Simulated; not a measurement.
**TlBr (rocksalt type): Wannier functions and tight-binding models**

Where do the localised orbitals of TlBr (rocksalt type) sit, how far are they spread, and how do the settings change that? The runs, in order: PBE, anion s p, 4×4×4; PBE, anion s p, 6×6×6; PBE, anion p, 4×4×4; r2SCAN, anion s p, 4×4×4; r2SCAN, anion p, 4×4×4; HSE06, anion s p, 4×4×4 (level, trial orbitals, Wannier mesh).

Method: plane waves, PAW.

3 further runs of the same task are left out: 3 that didn't finish.

## Step 1: The system as given

The structure is cubic, space group Fm-3m (No. 225). The conventional cell has a = 6.681 Å, b = 6.681 Å, c = 6.681 Å, α = 90.00°, β = 90.00°, γ = 90.00°. Tl (site symmetry m-3m) has 6 Br at 3.34 Å as nearest neighbours. Br (site symmetry m-3m) is surrounded by 6 Tl at 3.34 Å.

As a file:

```
Tl Br
1.0
     0.00000    3.34072    3.34072
     3.34072    0.00000    3.34072
     3.34072    3.34072    0.00000
Tl Br
1 1
Direct
  0.00000 0.00000 0.00000
  0.50000 0.50000 0.50000
```

The cell was relaxed beforehand with r2SCAN; those runs aren't shown. No run includes spin-orbit coupling, which matters for Tl.

## Step 2: PBE, anion s p, 4×4×4

input.yaml reads:

```yaml
crystal:
  lattice:
    - [0.0, 3.3407209326, 3.3407209326]
    - [3.3407209326, 0.0, 3.3407209326]
    - [3.3407209326, 3.3407209326, 0.0]
  atoms:
    - { symbol: Tl, position: [0.0, 0.0, 0.0] }
    - { symbol: Br, position: [0.5, 0.5, 0.5] }
kpoints:
  mp_grid: { grid: [6, 6, 6] }
  band_path:
    path:
      - [[0.0, 0.0, 0.0], [0.5, -5.09999206121e-35, 0.5], [0.625, 0.25, 0.625]]
      - [[0.375, 0.375, 0.75], [0.0, 0.0, 0.0], [0.5, 0.5, 0.5], [0.5, 0.25, 0.75], [0.5, -5.09999206121e-35, 0.5]]
    npoints: 10
hamiltonian:
  xc: pbe
scf:
  occupations: { method: fixed }
  n_extra_bands: 6
output:
  forces: false
  stress: false
  eigenvalues: true
  wannier:
    kmesh: [4, 4, 4]
    projections: [{ species: Br, l: s, shell: 4 }, { species: Br, l: p, shell: 4 }]
    minimise: true
    write_hr: true
    conv_tol: 1.0e-08
    max_iter: 3000
  write_density: true
  write_potential: true
  elf: true
  volumetric_format: npy
```

On the command line:

```sh
dft run input.yaml --threads 4 --pin off --max-ram 3686MiB --backend cpu --events-out ev --progress --plain --runs-dir out
```

The program printed:

```text
Warning: RAYON_NUM_THREADS=4 ignored (pool sized by the plan → 4); use --threads N
scf.n_extra_bands = 6 over 10 filled bands (N_el = 20.0): the run solves 16 bands
Engine: dft, aarch64-unknown-linux-gnu
Pseudopotentials: kind: paw
Pseudopotential: Tl, paw, valence charge 13, recommended cutoff 420 eV (normal), Tl.paw
Pseudopotential: Br, paw, valence charge 7, recommended cutoff 420 eV (normal), Br.paw
Functional definition: PBE
  parameter kappa = 0.804
  parameter beta = 0.06672455060314922
  exchange = pbe_x(kappa = kappa, mu = beta*pi^2/3)
  correlation = pbe_c(beta = beta)
Crystal: 2 atoms, lattice volume = 74.568 Å³
Basis set: ecut = 420 eV, 1459 PW (Γ)
Bands: 16, of which v1, the nominal top of the filled ones, is band 10 counted from 1 (9 counted from 0)
Symmetry: 48 space group operations
Space group: Fm-3m (ITA 225), of the structure as read, at distance tolerance 4.2e-5 Å
k-points: 16 of 216
Non-local potential: Tl, projectors of the file, l = 0: 2, l = 1: 2, l = 2: 2, l = 3: 1
Non-local potential: Br, projectors of the file, l = 0: 2, l = 1: 2, l = 2: 2
PAW form: soft (Blöchl's): semilocal exchange-correlation on the pseudo side does not see the compensation charge
PAW one-centre angular grid: Tl, 590 points (default); XC on 64 Gauss nodes
PAW one-centre angular grid: Br, 110 points (default); XC on 64 Gauss nodes
Initial density: superposition of atomic densities (neutral atoms: chi_scale 0, normalization atom), corrected by the library's trained network
Initial wavefunctions: pseudopotential atomic-orbital guess
Functional: x = pbe(κ = 0.804, μ = 0.2195149727645171), c = pbe(β = 0.06672455060314922)
SCF iter   1: F=—  HF=-14229.090789 eV  |F-HF|=—  |Δ(HF+E_count)|=         —  Δρ=1.04e-3  dr2=1.18e-3  ethr=1.77e-3  ⟨swp⟩=5.1  Hψ=1131  notcnv=0  defer=49
preconditioner: auto → none  [insulator: Δε(μ)=2.175 eV  Ē_g=14.385 eV  n_scr=14 (ndim 8)  ℏωp=19.2 eV  f_vac=0.061  ε∞_Penn≈2.8]
SCF iter   2: F=—  HF=-14229.090128 eV  |F-HF|=—  |Δ(HF+E_count)|=   6.61e-4  Δρ=8.90e-4  dr2=1.36e-3  ethr=5.90e-6  ⟨swp⟩=2.9  Hψ=641  notcnv=0  defer=58
SCF iter   3: F=—  HF=-14229.089776 eV  |F-HF|=—  |Δ(HF+E_count)|=   3.53e-4  Δρ=3.52e-4  dr2=2.14e-4  ethr=5.90e-6  ⟨swp⟩=2.1  Hψ=303  notcnv=0  defer=58
SCF iter   4: F=—  HF=-14229.089773 eV  |F-HF|=—  |Δ(HF+E_count)|=   2.07e-6  Δρ=1.02e-4  dr2=1.15e-5  ethr=1.07e-6  ⟨swp⟩=2.0  Hψ=413  notcnv=0  defer=58
SCF iter   5: F=—  HF=-14229.089770 eV  |F-HF|=—  |Δ(HF+E_count)|=   3.81e-6  Δρ=4.52e-5  dr2=2.99e-6  ethr=5.74e-8  ⟨swp⟩=2.9  Hψ=419  notcnv=0  defer=32
SCF iter   6: F=—  HF=-14229.089769 eV  |F-HF|=—  |Δ(HF+E_count)|=   2.63e-7  Δρ=1.09e-5  dr2=1.81e-7  ethr=1.49e-8  ⟨swp⟩=2.1  Hψ=293  notcnv=0  defer=36
SCF iter   7: F=-14229.089769 eV  HF=-14229.089769 eV  |F-HF|=1.50e-8  |Δ(HF+E_count)|=   1.30e-8  Δρ=3.51e-6  dr2=1.97e-8  ethr=5.00e-10  ⟨swp⟩=9.0  Hψ=1157  notcnv=0
SCF 1 converged in 7 iterations: F = -14229.089769 eV  dr2 = 1.97e-8
NSCF: frozen V_eff on 62 k-points
NSCF: frozen V_eff on 11 k-points
the Wannier pass solved 11 of the 64 points of its mesh, and has the states at the others by symmetry: states obtained by the crystal's operations at points that were solved too leave a residual of 2.62e-13 eV (read by the count's bands and the next), within 6.67e-6 eV
SCF converged after 7 iterations
Free energy (F): -14229.089769 eV
Harris-Foulkes:  -14229.089769 eV  (|F-HF|=1.50e-8)
Internal energy: -14229.089769 eV  (E = F + TS)
E sigma→0 (E₀):  -14229.089769 eV
Fermi energy:    3.681012 eV
--- Per-component energies (eV) ---
  E_band       = -72.523058
  E_kinetic    = 464.431962
  E_local      = -1374.923385  (includes V_loc(G=0)·N_el)
  E_nonlocal   = 388.106726
  E_hartree    = 487.957030
  E_xc         = -495.476307
  E_vxc        = -245.523084  (∫ρ·V_xc dr)
  E_paw        = -12408.420553  (= ΣΔE_a)
  E_vpaw       = -280.528241  (= ΣTr[D̂ρ^β])
  E_aug_tail   = 0.000035  (compensation charges beyond the density's cutoff)
  E_ewald      = -1290.765276
  E_smearing   = -0.000000  (= −TS)
  E_closure    = 0.000000  (closes the sum)
  Σ components = -14229.089769   (vs F -14229.089769, Δ=0.00e0)
--- Band table (eV; the first three rows and the last of 16) ---
  k-point 0: bands = ["-10.1089", "-6.3255", "-6.3255", "-6.3255", "-6.3167", "-6.3167", "-0.4926", "2.0641", "2.0641", "2.0641", "9.8610", "9.8610", "9.8610", "11.8277", "11.8277", "11.8277"]
  k-point 1: bands = ["-10.0719", "-6.3268", "-6.3268", "-6.3253", "-6.3159", "-6.3159", "-0.7935", "2.0996", "2.0996", "2.4692", "8.3264", "9.1405", "9.1405", "11.6054", "12.3007", "12.3007"]
  k-point 2: bands = ["-9.9957", "-6.3416", "-6.3416", "-6.3256", "-6.3019", "-6.3019", "-1.2550", "2.1774", "2.1774", "3.2270", "6.6174", "8.1993", "8.1993", "11.9178", "13.4439", "13.4439"]
  k-point 15: bands = ["-9.9642", "-6.3292", "-6.3165", "-6.3007", "-6.2853", "-6.2336", "-0.5951", "0.9159", "1.3248", "2.5061", "8.0546", "8.7751", "8.7971", "11.4057", "14.0303", "15.0630"]
Wannier search: line search 1 of at most 3000: gauge-dependent spread (as the search counts it) 1.6785388 Å², largest recent change 2.0e-2 Å² and fall left 1.4e-5 Å² against conv_tol 1.0e-8 Å², 0 stops escaped
```

It took 2.2 s on 4 threads of Arm Neoverse N1, shared host; peak memory 0.31 GiB.

wannier.win, as written (k points left out):

```
! dft wannier90 interface
! projections by site (counted from 0) and shell: 1 4S, 1 4P
! states of the run's bands (counted from 1): 1-1, 8-10
! their least projectability: 0.4779
num_bands = 4
num_wann  = 4
num_iter  = 2000
conv_tol = 1e-8
conv_window = 5
guiding_centres = true
write_hr = true

begin unit_cell_cart
Ang
  0.0  3.3407209326  3.3407209326
  3.3407209326  0.0  3.3407209326
  3.3407209326  3.3407209326  0.0
end unit_cell_cart

begin atoms_frac
Tl  0.0  0.0  0.0
Br  0.5  0.5  0.5
end atoms_frac

mp_grid = 4 4 4
```

wannier.win names the bands that the functions span: 1, 8-10 (counted from 1; 10 are filled).

The head of wannier.spreads.toml:

```toml
omega_i_ang2 = 9.612878550459357
omega_d_ang2 = 0.004249089665868965
omega_od_ang2 = 1.0061388335623764
omega_total_ang2 = 10.623266473687602
least_projectability = 0.47794341081790404
b_vectors_match_mmn = true
n_iter = 26
converged = true
rejected_fitted_steps = 0
```

The functions (centres in Å, on-site energies from the top of the filled bands):

```csv
n,x,y,z,spread (Å²),on-site (eV),nearest atoms,distance (Å)
1,3.079,3.602,3.602,2.656,-4.616,Br2,0.45
2,3.602,3.602,3.079,2.656,-4.616,Br2,0.45
3,3.079,3.079,3.079,2.656,-4.616,Br2,0.45
4,3.602,3.079,3.602,2.656,-4.616,Br2,0.45
```

The largest hoppings ⟨m, 0|H|n, R⟩, one of each Hermitian pair (signs follow the phases of the functions):

| m | n | R | distance (Å) | t (eV) |
| --- | --- | --- | --- | --- |
| 3 | 4 | 0 0 0 | 0.74 | -3.015 |
| 2 | 4 | 0 0 0 | 0.74 | -3.015 |
| 1 | 4 | 0 0 0 | 0.74 | 3.015 |
| 2 | 3 | 0 0 0 | 0.74 | -3.015 |
| 1 | 3 | 0 0 0 | 0.74 | 3.015 |
| 1 | 2 | 0 0 0 | 0.74 | 3.015 |
| 4 | 3 | 1 0 -1 | 4.78 | -0.113 |
| 2 | 3 | 1 -1 0 | 4.78 | -0.113 |
| 1 | 4 | 0 0 1 | 4.78 | 0.113 |
| 3 | 2 | 1 -1 0 | 4.78 | -0.113 |
| 2 | 1 | 0 1 0 | 4.78 | 0.113 |
| 4 | 1 | 0 0 1 | 4.78 | 0.113 |
| 2 | 4 | 1 0 0 | 4.78 | -0.113 |
| 3 | 4 | 1 0 -1 | 4.78 | -0.113 |

Interpolated bands at the corners of the path, eV from the top of the filled bands:

```
point      e1     e2     e3     e4
    Γ  -13.79  -1.62  -1.62  -1.62
    X  -13.66  -2.96  -2.14  -2.14
    U  -13.64  -2.76  -1.87  -1.35
    K  -13.64  -2.76  -1.87  -1.35
    Γ  -13.79  -1.62  -1.62  -1.62
    L  -13.64  -1.46  -1.46   0.00
    W  -13.64  -2.56  -2.56  -0.84
    X  -13.66  -2.96  -2.14  -2.14
```

Along the path each interpolated band stays within 0.00, 0.07, 0.02, 0.04 eV of the nearest computed level, from the lowest band up.

The maps below are laid out on this run's own conventional cell (a, b, c = 6.681, 6.681, 6.681 Å).

Density in a lattice plane of the grid's cell (edges 6.68 and 6.68 Å, at 0.000 of the third edge), which holds Tl and Br.

Values in e/Å³, 12 rows by 12 columns:
```
3.48 1.60 0.26 0.09 0.28 0.99 1.11 0.99 0.28 0.09 0.26 1.60
0.46 0.26 0.08 0.04 0.09 0.28 0.44 0.28 0.09 0.04 0.08 0.26
0.12 0.09 0.04 0.02 0.04 0.09 0.12 0.09 0.04 0.02 0.04 0.09
0.44 0.28 0.09 0.04 0.08 0.26 0.46 0.26 0.08 0.04 0.09 0.28
1.11 0.99 0.28 0.09 0.26 1.60 3.48 1.60 0.26 0.09 0.28 0.99
0.07 1.11 0.44 0.12 0.46 3.48 9.05 3.48 0.46 0.12 0.44 1.11
1.11 0.99 0.28 0.09 0.26 1.60 3.48 1.60 0.26 0.09 0.28 0.99
0.44 0.28 0.09 0.04 0.08 0.26 0.46 0.26 0.08 0.04 0.09 0.28
0.12 0.09 0.04 0.02 0.04 0.09 0.12 0.09 0.04 0.02 0.04 0.09
0.46 0.26 0.08 0.04 0.09 0.28 0.44 0.28 0.09 0.04 0.08 0.26
3.48 1.60 0.26 0.09 0.28 0.99 1.11 0.99 0.28 0.09 0.26 1.60
9.05 3.48 0.46 0.12 0.44 1.11 0.07 1.11 0.44 0.12 0.46 3.48
```
Columns run along the first of these edges and rows up along the second, over one cell in 12 and 12 even steps from the bottom left corner. Atoms in the plane (fractional): Tl at (0.00, 0.00), Tl at (0.50, 0.50), Br at (0.00, 0.50), Br at (0.50, 0.00).

ELF in the same plane.

Ten even steps from ' ' (0.02) to '@' (0.87):
```
    --==--....++%%@@%%--  --%%@@%%++....--==--  
--======--....--%%@@@@@@%%@@@@@@%%--....--====--
======--::    ::**%%@@@@@@@@@@%%**::    ::--====
::::::..        ::==++******++--::        ..::::
......              ..........              ....
****++==::        ..::::::::::..        ::--++**
@@@@@@%%**::    ::--==========--::    ::**%%@@@@
%%@@@@@@%%--....--======----====--....--%%@@@@@@
  --%%@@%%++....--==--      --==--....++%%@@%%--
    **@@@@++..::====::  --  ::====::..++@@@@**  
  --%%@@%%++....--==--      --==--....++%%@@%%--
%%@@@@@@%%--....--====----======--....--%%@@@@@@
@@@@@@%%**::    ::--==========--::    ::**%%@@@@
****++--::        ..::::::::::..        ::==++**
......              ..........              ....
::::::..        ::--++******++==::        ..::::
======--::    ::**%%@@@@@@@@@@%%**::    ::--====
----====--....--%%@@@@@@%%@@@@@@%%--....--======
    --==--....++%%@@%%--  --%%@@%%++....--==--  
--  ::====::..++@@@@**      **@@@@++..::====::  
```
Columns run along the first of these edges and rows up along the second, over one cell in 24 and 20 even steps from the bottom left corner. Atoms in the plane (fractional): Tl at (0.00, 0.00), Tl at (0.50, 0.50), Br at (0.00, 0.50), Br at (0.50, 0.00).

Both are smooth fields of the valence electrons: close to the nuclei they are not physical.

The highest ELF values outside the cores: 0.88 in the shell around Br, 0.9 Å from Br.

## Step 3: PBE, anion s p, 6×6×6

input.yaml: that of step 2 with these lines changed.

```diff
@@ -25,3 +25,3 @@
   wannier:
-    kmesh: [4, 4, 4]
+    kmesh: [6, 6, 6]
     projections: [{ species: Br, l: s, shell: 4 }, { species: Br, l: p, shell: 4 }]
```

On the command line:

```sh
dft run input.yaml --threads 4 --pin off --max-ram 3686MiB --backend cpu --events-out ev --progress --plain --runs-dir out
```

The program printed (excerpt; [...] marks lines left out):

```text
Warning: RAYON_NUM_THREADS=4 ignored (pool sized by the plan → 4); use --threads N
scf.n_extra_bands = 6 over 10 filled bands (N_el = 20.0): the run solves 16 bands
[...]
[... 4 set-up lines as earlier in the session ...]
[...]
Crystal: 2 atoms, lattice volume = 74.568 Å³
Basis set: ecut = 420 eV, 1459 PW (Γ)
Bands: 16, of which v1, the nominal top of the filled ones, is band 10 counted from 1 (9 counted from 0)
[... 2 set-up lines as earlier in the session ...]
k-points: 16 of 216
[...]
SCF iter   1: F=—  HF=-14229.090789 eV  |F-HF|=—  |Δ(HF+E_count)|=         —  Δρ=1.04e-3  dr2=1.18e-3  ethr=1.77e-3  ⟨swp⟩=5.1  Hψ=1131  notcnv=0  defer=49
[...]
SCF iter   7: F=-14229.089769 eV  HF=-14229.089769 eV  |F-HF|=1.50e-8  |Δ(HF+E_count)|=   1.30e-8  Δρ=3.51e-6  dr2=1.97e-8  ethr=5.00e-10  ⟨swp⟩=9.0  Hψ=1157  notcnv=0
[...]
NSCF: frozen V_eff on 62 k-points
NSCF: frozen V_eff on 19 k-points
the Wannier pass solved 19 of the 216 points of its mesh, and has the states at the others by symmetry: states obtained by the crystal's operations at points that were solved too leave a residual of 3.40e-13 eV (read by the count's bands and the next), within 4.17e-6 eV
SCF converged after 7 iterations
Free energy (F): -14229.089769 eV
[...]
E sigma→0 (E₀):  -14229.089769 eV
Fermi energy:    3.681012 eV
[...]
--- Band table (eV; the first three rows and the last of 16) ---
  k-point 0: bands = ["-10.1089", "-6.3255", "-6.3255", "-6.3255", "-6.3167", "-6.3167", "-0.4926", "2.0641", "2.0641", "2.0641", "9.8610", "9.8610", "9.8610", "11.8277", "11.8277", "11.8277"]
[...]
Wannier search: line search 1 of at most 3000: gauge-dependent spread (as the search counts it) 1.7404301 Å², largest recent change 3.6e-2 Å² and fall left 5.6e-5 Å² against conv_tol 1.0e-8 Å², 0 stops escaped
```

It took 2.9 s on 4 threads of Arm Neoverse N1, shared host; peak memory 0.34 GiB.

wannier.win names the bands that the functions span: 1, 8-10 (counted from 1; 10 are filled).

The head of wannier.spreads.toml:

```toml
omega_i_ang2 = 10.607239835596687
omega_d_ang2 = 0.004979580957609733
omega_od_ang2 = 1.0500518914790768
omega_total_ang2 = 11.662271308033374
least_projectability = 0.4779434108658904
b_vectors_match_mmn = true
n_iter = 33
converged = true
rejected_fitted_steps = 1
```

The functions (centres in Å, on-site energies from the top of the filled bands):

```
n      x      y      z  spread (Å²)  on-site (eV)  nearest atoms  distance (Å)
1  3.089  3.089  3.592        2.916        -4.616            Br2          0.44
2  3.592  3.592  3.592        2.916        -4.616            Br2          0.44
3  3.592  3.089  3.089        2.916        -4.616            Br2          0.44
4  3.089  3.592  3.089        2.916        -4.616            Br2          0.44
```

Along the path each interpolated band stays within 0.00, 0.04, 0.01, 0.02 eV of the nearest computed level, from the lowest band up.

## Step 4: PBE, anion p, 4×4×4

input.yaml: that of step 3 with these lines changed.

```diff
@@ -25,4 +25,4 @@
   wannier:
-    kmesh: [6, 6, 6]
-    projections: [{ species: Br, l: s, shell: 4 }, { species: Br, l: p, shell: 4 }]
+    kmesh: [4, 4, 4]
+    projections: [{ species: Br, l: p, shell: 4 }]
     minimise: true
```

On the command line:

```sh
dft run input.yaml --threads 4 --pin off --max-ram 3686MiB --backend cpu --events-out ev --progress --plain --runs-dir out
```

The program printed:

```text
Warning: RAYON_NUM_THREADS=4 ignored (pool sized by the plan → 4); use --threads N
scf.n_extra_bands = 6 over 10 filled bands (N_el = 20.0): the run solves 16 bands
[... 9 set-up lines as earlier in the session ...]
Crystal: 2 atoms, lattice volume = 74.568 Å³
Basis set: ecut = 420 eV, 1459 PW (Γ)
Bands: 16, of which v1, the nominal top of the filled ones, is band 10 counted from 1 (9 counted from 0)
[... 2 set-up lines as earlier in the session ...]
k-points: 16 of 216
[... 8 set-up lines as earlier in the session ...]
SCF iter   1: F=—  HF=-14229.090789 eV  |F-HF|=—  |Δ(HF+E_count)|=         —  Δρ=1.04e-3  dr2=1.18e-3  ethr=1.77e-3  ⟨swp⟩=5.1  Hψ=1131  notcnv=0  defer=49
preconditioner: auto → none  [insulator: Δε(μ)=2.175 eV  Ē_g=14.385 eV  n_scr=14 (ndim 8)  ℏωp=19.2 eV  f_vac=0.061  ε∞_Penn≈2.8]
SCF iter   2: F=—  HF=-14229.090128 eV  |F-HF|=—  |Δ(HF+E_count)|=   6.61e-4  Δρ=8.90e-4  dr2=1.36e-3  ethr=5.90e-6  ⟨swp⟩=2.9  Hψ=641  notcnv=0  defer=58
SCF iter   3: F=—  HF=-14229.089776 eV  |F-HF|=—  |Δ(HF+E_count)|=   3.53e-4  Δρ=3.52e-4  dr2=2.14e-4  ethr=5.90e-6  ⟨swp⟩=2.1  Hψ=303  notcnv=0  defer=58
SCF iter   4: F=—  HF=-14229.089773 eV  |F-HF|=—  |Δ(HF+E_count)|=   2.07e-6  Δρ=1.02e-4  dr2=1.15e-5  ethr=1.07e-6  ⟨swp⟩=2.0  Hψ=413  notcnv=0  defer=58
SCF iter   5: F=—  HF=-14229.089770 eV  |F-HF|=—  |Δ(HF+E_count)|=   3.81e-6  Δρ=4.52e-5  dr2=2.99e-6  ethr=5.74e-8  ⟨swp⟩=2.9  Hψ=419  notcnv=0  defer=32
SCF iter   6: F=—  HF=-14229.089769 eV  |F-HF|=—  |Δ(HF+E_count)|=   2.63e-7  Δρ=1.09e-5  dr2=1.81e-7  ethr=1.49e-8  ⟨swp⟩=2.1  Hψ=293  notcnv=0  defer=36
SCF iter   7: F=-14229.089769 eV  HF=-14229.089769 eV  |F-HF|=1.50e-8  |Δ(HF+E_count)|=   1.30e-8  Δρ=3.51e-6  dr2=1.97e-8  ethr=5.00e-10  ⟨swp⟩=9.0  Hψ=1157  notcnv=0
SCF 1 converged in 7 iterations: F = -14229.089769 eV  dr2 = 1.97e-8
NSCF: frozen V_eff on 62 k-points
NSCF: frozen V_eff on 11 k-points
the Wannier pass solved 11 of the 64 points of its mesh, and has the states at the others by symmetry: states obtained by the crystal's operations at points that were solved too leave a residual of 2.62e-13 eV (read by the count's bands and the next), within 6.67e-6 eV
SCF converged after 7 iterations
Free energy (F): -14229.089769 eV
Harris-Foulkes:  -14229.089769 eV  (|F-HF|=1.50e-8)
Internal energy: -14229.089769 eV  (E = F + TS)
E sigma→0 (E₀):  -14229.089769 eV
Fermi energy:    3.681012 eV
--- Per-component energies (eV) ---
  E_band       = -72.523058
  E_kinetic    = 464.431962
  E_local      = -1374.923385  (includes V_loc(G=0)·N_el)
  E_nonlocal   = 388.106726
  E_hartree    = 487.957030
  E_xc         = -495.476307
  E_vxc        = -245.523084  (∫ρ·V_xc dr)
  E_paw        = -12408.420553  (= ΣΔE_a)
  E_vpaw       = -280.528241  (= ΣTr[D̂ρ^β])
  E_aug_tail   = 0.000035  (compensation charges beyond the density's cutoff)
  E_ewald      = -1290.765276
  E_smearing   = -0.000000  (= −TS)
  E_closure    = 0.000000  (closes the sum)
  Σ components = -14229.089769   (vs F -14229.089769, Δ=0.00e0)
--- Band table (eV; the first three rows and the last of 16) ---
  k-point 0: bands = ["-10.1089", "-6.3255", "-6.3255", "-6.3255", "-6.3167", "-6.3167", "-0.4926", "2.0641", "2.0641", "2.0641", "9.8610", "9.8610", "9.8610", "11.8277", "11.8277", "11.8277"]
  k-point 1: bands = ["-10.0719", "-6.3268", "-6.3268", "-6.3253", "-6.3159", "-6.3159", "-0.7935", "2.0996", "2.0996", "2.4692", "8.3264", "9.1405", "9.1405", "11.6054", "12.3007", "12.3007"]
  k-point 2: bands = ["-9.9957", "-6.3416", "-6.3416", "-6.3256", "-6.3019", "-6.3019", "-1.2550", "2.1774", "2.1774", "3.2270", "6.6174", "8.1993", "8.1993", "11.9178", "13.4439", "13.4439"]
  k-point 15: bands = ["-9.9642", "-6.3292", "-6.3165", "-6.3007", "-6.2853", "-6.2336", "-0.5951", "0.9159", "1.3248", "2.5061", "8.0546", "8.7751", "8.7971", "11.4057", "14.0303", "15.0630"]
Wannier search: line search 1 of at most 3000: gauge-dependent spread (as the search counts it) 0.2977077 Å², largest recent change 1.3e-3 Å² and fall left 4.0e-13 Å² against conv_tol 1.0e-8 Å², 0 stops escaped
```

Run time: 2.2 s. Hardware: 4 threads of Arm Neoverse N1, shared host; peak memory 0.3 GiB.

wannier.win names the bands that the functions span: 8-10 (counted from 1; 10 are filled).

The head of wannier.spreads.toml:

```toml
omega_i_ang2 = 9.989476119801207
omega_d_ang2 = 0.00000000000000000000006315191250995873
omega_od_ang2 = 0.2286983453229754
omega_total_ang2 = 10.218174465124182
least_projectability = 0.477943410817904
b_vectors_match_mmn = true
n_iter = 22
converged = true
rejected_fitted_steps = 1
```

The functions (centres in Å, on-site energies from the top of the filled bands):

| n | x | y | z | spread (Å²) | on-site (eV) | nearest atoms | distance (Å) |
| --- | --- | --- | --- | --- | --- | --- | --- |
| 1 | 3.341 | 3.341 | 3.341 | 3.406 | -1.600 | Br2 | 0.00 |
| 2 | 3.341 | 3.341 | 3.341 | 3.406 | -1.600 | Br2 | 0.00 |
| 3 | 3.341 | 3.341 | 3.341 | 3.406 | -1.600 | Br2 | 0.00 |

Interpolated bands at the corners of the path, eV from the top of the filled bands:

```csv
point,e1,e2,e3
Γ,-1.62,-1.62,-1.62
X,-2.96,-2.14,-2.14
U,-2.75,-1.88,-1.36
K,-2.75,-1.88,-1.36
Γ,-1.62,-1.62,-1.62
L,-1.46,-1.46,0.00
W,-2.56,-2.56,-0.84
X,-2.96,-2.14,-2.14
```

Along the path each interpolated band stays within 0.07, 0.01, 0.04 eV of the nearest computed level, from the lowest band up.

[end of part 1 of 2]
